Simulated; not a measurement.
# SrClI (Janus 1T monolayer) from LDA to hybrids

All numbers come from an electronic-structure code. All values are calculated for a non-magnetic cell, which may be hypothetical.

Structure: a free-standing Janus 1T monolayer of SrClI, at its r2SCAN minimum. In-plane lattice: a = 4.591 Å, b = 4.591 Å, γ = 120.0°; thickness between the outer nuclei 3.20 Å. Sr is surrounded by 3 Cl at 2.95 Å and 3 I at 3.27 Å; Cl is surrounded by 3 Sr at 2.95 Å; I is surrounded by 3 Sr at 3.27 Å.

```
CELL_PARAMETERS angstrom
4.59124 0.00000 0.00000
-2.29562 3.97613 0.00000
0.00000 0.00000 31.15583
ATOMIC_POSITIONS crystal
Sr 0.00000 0.00000 0.29554
Cl 0.33333 0.66667 0.33691
I 0.66667 0.33333 0.23417
```
Two periodic directions, a and b.

Relaxed lattice by functional, symmetry kept:

| functional | k mesh | a (Å) | thickness (Å) |
| --- | --- | --- | --- |
| PBE | 6×6×1 | 4.612 | 3.21 |
| r2SCAN | 6×6×1 | 4.591 | 3.20 |
| PBEsol | 6×6×1 | 4.523 | 3.18 |
| LDA | 6×6×1 | 4.446 | 3.16 |
| HSE06 | 6×6×1 | 4.595 | 3.19 |

Band edges at fixed r2SCAN geometry:
```csv
level,k mesh,gap (eV),kind,edges,least direct gap (eV),rough cost
LDA,6×6×1,4.16,direct,Γ,4.16,12 core-seconds
PBE,6×6×1,4.40,direct,Γ,4.40,25 core-seconds
PBE+SOC,6×6×1,4.09,direct,Γ,4.09,90 core-seconds
r2SCAN,6×6×1,5.01,indirect,Γ → M,5.09,40 core-seconds
r2SCANh,6×6×1,5.64,direct,Γ,5.64,16 core-minutes
HSE06,6×6×1,5.37,direct,Γ,5.37,16 core-minutes
PBE0,6×6×1,6.07,direct,Γ,6.07,16 core-minutes
```
PBE: smearing of 0.02 eV; the others have fixed occupations.
Wave cutoffs: 420 eV, 500 eV (r2SCAN, r2SCANh).
Costs come from shared machines and give only the order; PBE's includes the band path. The runs had 4 threads of Arm Neoverse V2 (shared host).

The HSE06 gap is direct at Γ: 5.37 eV. Spin-orbit coupling changes the PBE gap by -0.308 eV, to 4.09 eV.

r2SCAN covers 63 % of the step from PBE to HSE06. Spin-orbit coupling moves the least or the direct gap by up to 0.31 eV, so it has to be included where a tenth of an eV counts. The levels disagree on the kind of gap: direct with LDA, PBE, PBE+SOC, r2SCANh, HSE06, PBE0; indirect with r2SCAN.

Only the levels marked +SOC include spin-orbit coupling.

For some runs the program warns that the potential is rough where the density is thin, which bears on empty states near the vacuum.
